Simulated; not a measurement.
# TeWS: the cost of one run

Computed with an electronic-structure code (DFT r2SCAN, scalar-relativistic, plane waves, PAW, unless a step's input says otherwise).

**1. The system as given**

The structure is trigonal, space group P3m1 (No. 156). The conventional cell has a = 3.360 Å, b = 3.360 Å, c = 23.969 Å, α = 90.00°, β = 90.00°, γ = 120.00°. Te (site symmetry 3m) is surrounded by 3 W at 2.72 Å. Around W (site symmetry 3m) lie 6 S at 2.46 Å. W (site symmetry 3m) is surrounded by 6 Te at 2.72 Å. Around S (site symmetry 3m) lie 3 W at 2.46 Å.

Coordinates:

```cif
data_structure
_symmetry_space_group_name_H-M 'P3m1'
_symmetry_Int_Tables_number 156
_cell_length_a 3.3597
_cell_length_b 3.3597
_cell_length_c 23.9689
_cell_angle_alpha 90.000
_cell_angle_beta 90.000
_cell_angle_gamma 120.000
_cell_volume 234.30
loop_
_atom_site_label
_atom_site_type_symbol
_atom_site_symmetry_multiplicity
_atom_site_Wyckoff_symbol
_atom_site_fract_x
_atom_site_fract_y
_atom_site_fract_z
_atom_site_occupancy
Te1 Te 1 b 0.33333 0.66667 0.53077 1
Te2 Te 1 b 0.33333 0.66667 0.37207 1
W1 W 1 b 0.33333 0.66667 0.15043 1
W2 W 1 c 0.66667 0.33333 0.45144 1
S1 S 1 c 0.66667 0.33333 0.08709 1
S2 S 1 c 0.66667 0.33333 0.21379 1
```

Source of the structure: the Materials Project (structure only).

(A quick probe on a coarse mesh, which set the mesh and smearing, is not shown.)

**3. The relaxation**

input.yaml

```yaml
crystal:
  lattice:
    - [3.3596731059, 0.0, 0.0]
    - [-1.6798365529, 2.9095622581, 0.0]
    - [0.0, 0.0, 23.968878]
  atoms:
    - { symbol: Te, position: [0.33333333, 0.66666667, 0.530771] }
    - { symbol: Te, position: [0.33333333, 0.66666667, 0.372075] }
    - { symbol: W, position: [0.33333333, 0.66666667, 0.150435] }
    - { symbol: W, position: [0.66666667, 0.33333333, 0.451445] }
    - { symbol: S, position: [0.66666667, 0.33333333, 0.087087] }
    - { symbol: S, position: [0.66666667, 0.33333333, 0.213792] }
basis:
  ecutwfc: 500
kpoints:
  mp_grid: { grid: [12, 12, 2] }
hamiltonian:
  xc: r2scan
scf:
  occupations: { method: gaussian, width: 0.01 }
output:
  forces: true
  stress: true
  eigenvalues: true
relax:
  adjacent_minimum: "off"
  f_tol: 0.005
  max_steps: 80
  cell: { stress_tol: 0.05 }
```

**Question.** How long does this run take on 1 thread of an Arm CPU, shared host, and how much memory does it need?

About 7.9 min, with a peak of 1 GiB.
